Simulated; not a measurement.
All numbers below come from DFT PBE, scalar-relativistic, plane waves, PAW. Settings: cutoff 420 eV, Γ-centred meshes spaced at most about 0.3 Å⁻¹, and about 0.25 Å⁻¹ or finer for metals (2π included), Gaussian smearing. No spin polarisation.

All energies are static (0 K, no zero-point motion).

Compare these two cells of Ge2Te3O, each relaxed at this level.

A.

```cif
data_structure
_symmetry_space_group_name_H-M 'P-4m2'
_symmetry_Int_Tables_number 115
_cell_length_a 3.5916
_cell_length_b 3.5916
_cell_length_c 11.3494
_cell_angle_alpha 90.000
_cell_angle_beta 90.000
_cell_angle_gamma 90.000
_cell_volume 146.40
loop_
_atom_site_label
_atom_site_type_symbol
_atom_site_symmetry_multiplicity
_atom_site_Wyckoff_symbol
_atom_site_fract_x
_atom_site_fract_y
_atom_site_fract_z
_atom_site_occupancy
Ge1 Ge 2 g 0.00000 0.50000 0.77241 1
Te1 Te 1 b 0.50000 0.50000 0.00000 1
Te2 Te 2 g 0.00000 0.50000 0.34939 1
O1 O 1 a 0.00000 0.00000 0.00000 1
```

B.

```cif
data_structure
_symmetry_space_group_name_H-M 'R-3m:H'
_symmetry_Int_Tables_number 166
_cell_length_a 6.9796
_cell_length_b 6.9796
_cell_length_c 10.0371
_cell_angle_alpha 90.000
_cell_angle_beta 90.000
_cell_angle_gamma 120.000
_cell_volume 423.45
loop_
_atom_site_label
_atom_site_type_symbol
_atom_site_symmetry_multiplicity
_atom_site_Wyckoff_symbol
_atom_site_fract_x
_atom_site_fract_y
_atom_site_fract_z
_atom_site_occupancy
Ge1 Ge 6 c 0.33333 0.66667 0.29985 1
Te1 Te 9 d 0.16667 0.33333 0.83333 1
O1 O 3 a 0.00000 0.00000 0.00000 1
```

Question: Which would you expect to be lower, and how large is the difference?

Answer: A is lower, by 164 meV/atom. A has space group P-4m2 (No. 115), 24.4 Å³/atom and no gap on its mesh; B has space group R-3m (No. 166), 23.5 Å³/atom and no gap. Counting Ge or Te atoms around O (for each partner element, those within 1.25 times its shortest distance or 1.15 times the sum of covalent radii, where it is the nearest in units of that sum or under 1.3; the shortest distance is added where it is long for a bond), A has O 4 from 2.5 Å and B has O 6 from 2.6 Å. Even the lower one lies +0.10 eV/atom against the reference forms of the elements (uncorrected), a margin that errors in the energy of the gaseous reference can exceed. In A, Ge is surrounded by 4 Te at 2.89 Å, 2 O at 3.15 Å, 2 Te at 3.15 Å and 4 Ge at 3.59 Å; Te on a site of symmetry -4m2 has 4 O at 2.54 Å and 4 Ge at 3.15 Å; O is surrounded by 4 Te at 2.54 Å and 4 Ge at 3.15 Å; 1 more site not described. In B, around Ge lie 1 Ge at 2.67 Å and 3 Te at 2.85 Å; Te has 2 O at 2.62 Å and 2 Ge at 2.85 Å; O has 6 Te at 2.62 Å. Both come from invented guesses. The lowest form computed isn't among them: it has space group P6/mmm (No. 191), 36.8 Å³/atom and lies 185 meV/atom below the best shown.

Weakly bound directions are ill-defined at this level, which has no dispersion term (P-4m2), and this can change margins and order among such cells. Spin–orbit coupling, which can matter for Te, is left out. The zero gap of P-4m2, R-3m may come from the functional, which often closes small gaps. Cells relaxed within their symmetry can be saddle points. Some types were kept out of the candidates beforehand, so the set may lack a known form.
